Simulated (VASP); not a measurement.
CrI2:

```
Cr I
1.0
     0.00000    3.59514    3.59514
     3.59514    0.00000    3.59514
     3.59514    3.59514    0.00000
Cr I
1 2
Cartesian
  0.0000 0.0000 0.0000
  1.7976 1.7976 1.7976
  5.3927 5.3927 5.3927
```

Measurements of this composition are mostly on another form, of space group No. 36.

Base run:

| Quantity | Value |
| --- | --- |
| Program | VASP 6.6.1 |
| Functional | PBE |
| Potentials or basis | VASP PAW PBE potentials, release 64 (Cr_pv, I) |
| Cutoff | 520 eV |
| k mesh | 5 × 5 × 5 |
| Occupations | gaussian, width 0.05 eV |
| Spin | collinear spin, ferromagnetic start |
| Starting moments | [3.0, 0.0, 0.0] μB |
| Hubbard terms | Cr d U = 7 eV |

Its results: pressure 3.9 GPa; site moments Cr +4.34; I -0.28 μB.

Task: After a change of settings the same cell gave: pressure 2.1 GPa; site moments Cr -0.22; I +0.33 μB. Which change was it?
A. hubbard terms from Cr d U = 7 eV to Cr d U = 8 eV; further incar settings from ALGO = Normal; EDIFF = 1e-06; NBANDS = 24 to ALGO = Normal; EDIFF = 1e-06
B. further incar settings from ALGO = Normal; EDIFF = 1e-06; NBANDS = 24 to ALGO = Normal; EDIFF = 1e-06; fixed moment from none to 1 μB
C. functional from PBE to PBEsol; hubbard terms from Cr d U = 7 eV to Cr d U = 4 eV

Result: B.

Caveats: the moment is held away from its start (some runs); the total moment is fixed, so each spin has its own Fermi level (some runs).

Wall time of the runs with 3 atoms in the input: PBE+U single point (3 runs), 54 s to 2.1 min each; PBEsol+U single point, 75 s. They ran on one MPI rank of Intel Xeon Platinum 8259CL (Skylake/Cascade Lake). Launch command: `mpirun -np 1 vasp_std > vasp.out`. The times give a sense of scale, and aren't a controlled comparison. The hosts were shared with other jobs, which can slow a run.
